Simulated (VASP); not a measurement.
# KI (Fm-3m) in VASP: a series of runs

The runs below take KI through single point, with PBE.

All numbers are computed with VASP 6.6.1; they aren't measurements. Logs are shortened: lines on timing, memory, paths and dates and some standing lists are left out, and cuts for length are marked.

**The experiment to reproduce.**

From a printed reference work, monograph, for a bulk crystal of KI: band gap 6.32 eV.

How close the calculation comes is told below.

## Step 1: The cell of the first run

It takes space group Fm-3m (No. 225, cubic). The conventional cell has a = 7.182 Å, b = 7.182 Å, c = 7.182 Å, α = 90.00°, β = 90.00°, γ = 90.00°. K (site symmetry m-3m) has 6 I at 3.59 Å within 4.7 Å. Within 4.7 Å of I (site symmetry m-3m) lie 6 K at 3.59 Å.

## Step 2: Single point, PBE

INCAR

```
SYSTEM = KI
ALGO = Normal
EDIFF = 1E-6
ENCUT = 500
GGA = PE
GGA_COMPAT = .FALSE.
ISIF = 2
ISMEAR = 0
LASPH = .TRUE.
LCHARG = .FALSE.
LREAL = .FALSE.
LWAVE = .FALSE.
NBANDS = 15
NELM = 120
PREC = Accurate
SIGMA = 0.02
```

KPOINTS

```
k-points
0
G
  8 8 8
  0 0 0
```

POSCAR

```
KI
1.0
    0.0000000000      3.5910877095      3.5910877095
    3.5910877095      0.0000000000      3.5910877095
    3.5910877095      3.5910877095      0.0000000000
K I
1 1
Direct
    0.0000000000      0.0000000000      0.0000000000
    0.5000000000      0.5000000000      0.5000000000
```

Potentials or basis: VASP PAW PBE potentials, release 64 (K_sv, I).

Command:

```sh
$ cat potpaw_PBE.64/K_sv/POTCAR potpaw_PBE.64/I/POTCAR > POTCAR
$ mpirun -np 1 vasp_std > vasp.out
```

OUTCAR:

```text
SYSTEM = KI
   EDIFF = 1E-6
   ENCUT = 500
   GGA = PE
   ISIF = 2
   ISMEAR = 0
   LASPH = .TRUE.
   LREAL = .FALSE.
   NELM = 120
   PREC = Accurate

 ion  position               nearest neighbor table
   1  0.000  0.000  0.000-   2 3.59   2 3.59   2 3.59   2 3.59   2 3.59   2 3.59
   2  0.500  0.500  0.500-   1 3.59   1 3.59   1 3.59   1 3.59   1 3.59   1 3.59

  LATTYP: Found a face centered cubic cell.
 ALAT       =     7.1821754190

  Lattice vectors:

 A1 = (   0.0000000000,   3.5910877095,   3.5910877095)
 A2 = (   3.5910877095,   0.0000000000,   3.5910877095)
 A3 = (   3.5910877095,   3.5910877095,   0.0000000000)

Analysis of symmetry for initial positions (statically):
=====================================================================
 Subroutine PRICEL returns:
 Original cell was already a primitive cell.

 Routine SETGRP: Setting up the symmetry group for a
 face centered cubic supercell.

 Subroutine GETGRP returns: Found 48 space group operations
 (whereof 48 operations were pure point group operations)
 out of a pool of 48 trial point group operations.

The static configuration has the point symmetry O_h .

Analysis of symmetry for dynamics (positions and initial velocities):
=====================================================================
 Subroutine PRICEL returns:
 Original cell was already a primitive cell.

 Routine SETGRP: Setting up the symmetry group for a
 face centered cubic supercell.

 Subroutine GETGRP returns: Found 48 space group operations
 (whereof 48 operations were pure point group operations)
 out of a pool of 48 trial point group operations.

The dynamic configuration has the point symmetry O_h .

 Subroutine INISYM returns: Found 48 space group operations
 (whereof 48 operations are pure point group operations),
 and found     1 'primitive' translations

----------------------------------------------------------------------------------------

                                     Primitive cell

  volume of cell :      92.6207

  direct lattice vectors                    reciprocal lattice vectors
     0.000000000  3.591087710  3.591087710    -0.139233581  0.139233581  0.139233581
     3.591087710  0.000000000  3.591087710     0.139233581 -0.139233581  0.139233581
     3.591087710  3.591087710  0.000000000     0.139233581  0.139233581 -0.139233581

  length of vectors
     5.078564942  5.078564942  5.078564942     0.241159636  0.241159636  0.241159636

  position of ions in fractional coordinates (direct lattice)
     0.000000000  0.000000000  0.000000000
     0.500000000  0.500000000  0.500000000

  ion indices of the primitive-cell ions
   primitive index   ion index
                 1           1
                 2           2

----------------------------------------------------------------------------------------

 KPOINTS: k-points

Automatic generation of k-mesh.
 Grid dimensions read from file:
 generate k-points for:    8    8    8

 Generating k-lattice:

  Cartesian coordinates                     Fractional coordinates (reciprocal lattice)
    -0.017404198  0.017404198  0.017404198     0.125000000  0.000000000  0.000000000
     0.017404198 -0.017404198  0.017404198     0.000000000  0.125000000  0.000000000
     0.017404198  0.017404198 -0.017404198     0.000000000  0.000000000  0.125000000

  Length of vectors
     0.030144954  0.030144954  0.030144954

  Shift w.r.t. Gamma in fractional coordinates (k-lattice)
     0.000000000  0.000000000  0.000000000

 Subroutine IBZKPT returns following result:
 ===========================================

 Found     29 irreducible k-points:

 Following reciprocal coordinates:
            Coordinates               Weight
  0.000000  0.000000  0.000000      1.000000
  0.125000  0.000000  0.000000      8.000000
  0.250000  0.000000  0.000000      8.000000
  0.375000  0.000000  0.000000      8.000000
  0.500000  0.000000  0.000000      4.000000
  0.125000  0.125000  0.000000      6.000000
[... 16 lines left out ...]
  0.500000  0.250000  0.125000     48.000000
 -0.375000  0.250000  0.125000     24.000000
 [... further k-points ...]
   k-points           NKPTS =     29   k-points in BZ     NKDIM =     29   number of bands    NBANDS=     15
   number of dos      NEDOS =    301   number of ions     NIONS =      2
   total plane-waves  NPLWV =  64000
   dimension x,y,z NGX =    40 NGY =   40 NGZ =   40
   dimension x,y,z NGXF=    80 NGYF=   80 NGZF=   80
   ions per type =               1   1
   NGX,Y,Z   is equivalent  to a cutoff of  13.09, 13.09, 13.09 a.u.
   NGXF,Y,Z  is equivalent  to a cutoff of  26.19, 26.19, 26.19 a.u.
 SYSTEM =  KI
   PREC   = accura    normal or accurate (medium, high low for compatibility)
   ISTART =      0    job   : 0-new  1-cont  2-samecut
   ICHARG =      2    charge: 1-file 2-atom 10-const
   ISPIN  =      1    spin polarized calculation?
   LNONCOLLINEAR =      F non collinear calculations
   LSORBIT =      F    spin-orbit coupling
   LASPH  =      T    aspherical Exc in radial PAW
   ENCUT  =  500.0 eV  36.75 Ry    6.06 a.u.   9.26  9.26  9.26*2*pi/ulx,y,z
   NELM   =    120;   NELMIN=  2; NELMDL= -5     # of ELM steps
   EDIFF  = 0.1E-05   stopping-criterion for ELM
   LREAL  =      F    real-space projection
   EDIFFG = 0.1E-04   stopping-criterion for IOM
   NSW    =      0    number of steps for IOM
   IBRION =     -1    ionic relax: 0-MD 1-quasi-New 2-CG
   NFREE  =      0    steps in history (QN), initial steepest desc. (CG)
   ISIF   =      2    stress and relaxation
   ISYM   =      2    0-nonsym 1-usesym 2-fastsym
   POTIM  = 0.5000    time-step for ionic-motion
   TEBEG  =    0.0;   TEEND  =   0.0 temperature during run
   PSTRESS=    0.0 pullay stress
   NELECT =      16.0000    total number of electrons
   NUPDOWN=      -1.0000    fix difference up-down
   EMIN   =  10.00;   EMAX   =-10.00  energy-range for DOS
   EFERMI =   0.00;   METHOD = LEGACY
   ISMEAR =     0;   SIGMA  =   0.02  broadening in eV -4-tet -1-fermi 0-gaus
   EFERMI_NEDOS =   21; number of points for ismear=-14 and -15
   IALGO  =     38    algorithm
   IMIX   =      4    mixing-type and parameters
     AMIX     =   0.40;   BMIX     =  1.00
     AMIX_MAG =   1.60;   BMIX_MAG =  1.00
  volume/ion in A,a.u.               =      46.31       312.52
  Fermi-wavevector in a.u.,A,eV,Ry     =   0.911756  1.722970 11.310519  0.831300
  Thomas-Fermi vector in A             =   2.036073
   LORBIT       =      0    0 simple, 1 ext, 2 COOP (PROOUT), +10 PAW based schemes
   GGA     = PE    functional components
   LHFCALC =     F    Hartree Fock is set to
   AEXX    =    0.0000 exact exchange contribution
   IVDW    =     0    specifies the selected vdW correction
   LEPSILON=     F    determine dielectric tensor
   LRPA    =     F    only Hartree local field effects (RPA)
 non-spin polarized calculation
 Gauss-broadening in eV      SIGMA  =   0.02
  energy-cutoff  :      500.00
  volume of cell :       92.62
 maximum number of plane-waves:      2397
 NGX is ok and might be reduce to    40

 number of electron      16.0000001 magnetization

 Free energy of the ion-electron system (eV)
  ---------------------------------------------------
  ext. energy  EPLUGINS =         0.00000000
  ---------------------------------------------------
  free energy    TOTEN  =        -5.56506041 eV

  energy without entropy =       -5.56506041  energy(sigma->0) =       -5.56506041

 E-fermi :  -0.5483     XC(G=0):  -6.9878

 val. band max:       -0.6615644083   @ k =   0.0000   0.0000   0.0000
 cond. band min:       3.1899413944   @ k =   0.0000   0.0000   0.0000
 fundamental gap:      3.8515058027
 Fermi energy:        -0.5483329599

 k-point     1 :       0.0000    0.0000    0.0000
  band No.  band energies     occupation
      1     -29.2539      2.00000
      2     -12.7354      2.00000
      3     -12.7354      2.00000
      4     -12.7354      2.00000
      5     -11.0937      2.00000
      6      -0.6616      2.00000
      7      -0.6616      2.00000
      8      -0.6616      2.00000
      9       3.1899      0.00000
     10       5.8503      0.00000
     11       5.8503      0.00000
     12       5.8503      0.00000
     13       6.5353      0.00000
     14       6.5353      0.00000
     15       9.0651      0.00000

 k-point     2 :       0.1250    0.0000    0.0000
  band No.  band energies     occupation
      1     -29.2537      2.00000
      2     -12.7528      2.00000
      3     -12.7357      2.00000
      4     -12.7357      2.00000
      5     -11.0604      2.00000
      6      -0.8959      2.00000
      7      -0.7086      2.00000
      8      -0.7086      2.00000
      9       3.5528      0.00000
     10       5.7727      0.00000
     11       6.0108      0.00000
     12       6.0108      0.00000
     13       6.6991      0.00000
     14       6.6991      0.00000
     15       9.5684      0.00000

 k-point     3 :       0.2500    0.0000    0.0000
  band No.  band energies     occupation
      1     -29.2531      2.00000
      2     -12.7926      2.00000
      3     -12.7364      2.00000
      4     -12.7364      2.00000
      5     -10.9818      2.00000
      6      -1.3574      2.00000
      7      -0.8168      2.00000
      8      -0.8168      2.00000
      9       4.2683      0.00000
     10       5.8628      0.00000
     11       6.4291      0.00000
     12       6.4291      0.00000
     13       7.1780      0.00000
     14       7.1780      0.00000
     15       9.4264      0.00000
[... 343 lines left out ...]
 k-point    23 :       0.5000    0.2500    0.1250
  band No.  band energies     occupation
      1     -29.2523      2.00000
      2     -12.8093      2.00000
      3     -12.7487      2.00000
      4     -12.7406      2.00000
      5     -10.9166      2.00000
      6      -1.6226      2.00000
      7      -1.0886      2.00000
      8      -0.9763      2.00000
      9       5.1852      0.00000
     10       5.7838      0.00000
     11       6.5231      0.00000
     12       7.4673      0.00000
     13       7.7750      0.00000
     14       7.9798      0.00000
     15       9.1257      0.00000

 k-point    24 :      -0.3750    0.2500    0.1250
  band No.  band energies     occupation
      1     -29.2521      2.00000
      2     -12.8154      2.00000
      3     -12.7491      2.00000
      4     -12.7424      2.00000
      5     -10.8999      2.00000
      6      -1.6767      2.00000
      7      -1.1565      2.00000
      8      -1.0092      2.00000
      9       5.3185      0.00000
     10       6.1432      0.00000
     11       6.5339      0.00000
     12       7.5060      0.00000
     13       7.8926      0.00000
     14       8.1883      0.00000
     15       8.9679      0.00000

 [... further k-points ...]

------------------------ aborting loop because EDIFF is reached ----------------------------------------

  FORCE on cell =-STRESS in cart. coord.  units (eV):
  Direction    XX          YY          ZZ          XY          YZ          ZX
  --------------------------------------------------------------------------------------
  -------------------------------------------------------------------------------------
  Total        0.0151331      0.0151331      0.0151331     -0.0000000      0.0000000     -0.0000000
  in kB        0.2617772      0.2617772      0.2617772     -0.0000000      0.0000000     -0.0000000
  external PRESSURE =       0.2617772 kB  Pullay stress =       0.0000000 kB

 VOLUME and BASIS-vectors are now :
 -----------------------------------------------------------------------------
  energy-cutoff  :      500.00
  volume of cell :       92.62
      direct lattice vectors                 reciprocal lattice vectors
     0.000000000  3.591087710  3.591087710    -0.139233581  0.139233581  0.139233581
     3.591087710  0.000000000  3.591087710     0.139233581 -0.139233581  0.139233581
     3.591087710  3.591087710  0.000000000     0.139233581  0.139233581 -0.139233581

 POSITION                                       TOTAL-FORCE (eV/Angst)
 -----------------------------------------------------------------------------------
      0.00000      0.00000      0.00000        -0.000000     -0.000000     -0.000000
      3.59109      3.59109      3.59109         0.000000      0.000000      0.000000
 -----------------------------------------------------------------------------------
    total drift:                                0.000000     -0.000000     -0.000000

  FREE ENERGIE OF THE ION-ELECTRON SYSTEM (eV)
  ---------------------------------------------------
  free  energy   TOTEN  =        -5.5650604054 eV

  energy  without entropy=       -5.5650604054  energy(sigma->0) =       -5.56506041
```

Wall time 62 s (1 thread of Intel Xeon 8259CL, shared host); peak memory 0.25 GiB.

Results:

* Free energy: -5.5651 eV
* Pressure: 0.0 GPa
* Band gap on the k mesh: 3.85 eV

Levels at points of the mesh, in eV from the valence-band top:
```csv
k point,band 6,band 7,band 8,band 9,band 10,band 11
"(0.00, 0.00, 0.00)",0.00,0.00,0.00,3.85,6.51,6.51
"(0.50, 0.00, 0.00)",-1.21,-0.30,-0.30,5.47,7.56,8.04
"(0.50, 0.50, 0.00)",-0.92,-0.34,-0.34,5.01,5.65,8.04
```

Caveat: spin-orbit coupling is left out, which moves the levels of the heavy elements.

## Step 3: Single point, PBE

INCAR

```
ALGO = Normal
EDIFF = 1E-6
ENCUT = 500
GGA = PE
GGA_COMPAT = False
ISIF = 2
ISMEAR = 0
LASPH = True
LCHARG = False
LREAL = False
LWAVE = False
NBANDS = 15
NELM = 120
PREC = Accurate
SIGMA = 0.02
```

KPOINTS

```
k-points
0
Gamma
  8 8 8
```

POSCAR is that of step 2.

Potentials or basis: VASP PAW PBE potentials, release 64 (K_sv, I).

Command:

```sh
$ cat potpaw_PBE.64/K_sv/POTCAR potpaw_PBE.64/I/POTCAR > POTCAR
$ mpirun -np 1 vasp_std > vasp.out
```

It took 59 s on 1 thread of Intel Xeon 8259CL, shared host; peak memory 0.25 GiB.

The run converged. Its results:

* Free energy: -5.5651 eV
* Pressure: 0.0 GPa
* Band gap on the k mesh: 3.85 eV

Levels at points of the mesh, in eV from the valence-band top:
| k point | band 6 | band 7 | band 8 | band 9 | band 10 | band 11 |
| --- | --- | --- | --- | --- | --- | --- |
| (0.00, 0.00, 0.00) | 0.00 | 0.00 | 0.00 | 3.85 | 6.51 | 6.51 |
| (0.50, 0.00, 0.00) | -1.21 | -0.30 | -0.30 | 5.47 | 7.56 | 8.04 |
| (0.50, 0.50, 0.00) | -0.92 | -0.34 | -0.34 | 5.01 | 5.65 | 8.04 |

Caveat: spin-orbit coupling is left out, which moves the levels of the heavy elements.

## Step 4: How close it comes

Step 2. Measured gap of KI: 6.32 eV (a printed reference work, monograph). This calculation gives 3.85 eV (-2.47 eV). Spin-orbit coupling on I is left out. The value is that of PBE on a finite k mesh, which can miss the band edges, without temperature or zero-point motion. Semilocal functionals fall short of measured gaps as a rule.

Step 3. Against the measured gap of KI, 6.32 eV (a printed reference work, monograph), the calculated 3.85 eV is off by -2.47 eV. Spin-orbit coupling on I is left out. The value is that of PBE on a finite k mesh, which can miss the band edges, without temperature or zero-point motion. Semilocal functionals fall short of measured gaps as a rule.
